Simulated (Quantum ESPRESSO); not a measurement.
Crystal: CuF2.

```
CELL_PARAMETERS angstrom
2.59395 -1.59014 0.00000
2.59395 1.59014 0.00000
-0.00255 0.00000 3.65801
ATOMIC_POSITIONS crystal
Cu 0.00000 0.00000 0.00000
F 0.68790 0.68790 0.28890
F 0.31210 0.31210 0.71110
```

The cell comes from a database or a generator and needn't be the stable form of this composition.

Program: Quantum ESPRESSO 7.5. Alike in all runs: task single point; potentials or basis unnamed-code NC SR PBE; spin collinear, ferromagnetic start; Cu d U = 3 eV; cell as given; k mesh 7 × 7 × 5; cutoff (eV) 1320; smearing gaussian 0.05 eV.

Problem. Order these runs on this cell by their band gap on the k mesh, lowest first.
A. level PBEsol+U
B. level RPBE+U
C. level LDA+U; form of the LDA correlation PZ81

Solution. C (0.41 eV), A (0.69 eV), B (0.94 eV).

Caveats: an odd mesh through Γ misses points on the zone boundary, where band edges often lie; a cell with one magnetic atom can't hold antiferromagnetic order, which such compounds often take.

Runs at the PBE level aren't shown here.

Wall times with 3 atoms in the input: PBEsol+U single point, 2.8 min; RPBE+U single point, 2.8 min; LDA+U single point, 2.8 min. They ran on 2 MPI ranks of Arm Neoverse N1. The times give a sense of scale, and aren't a controlled comparison. The hosts were shared with other jobs.
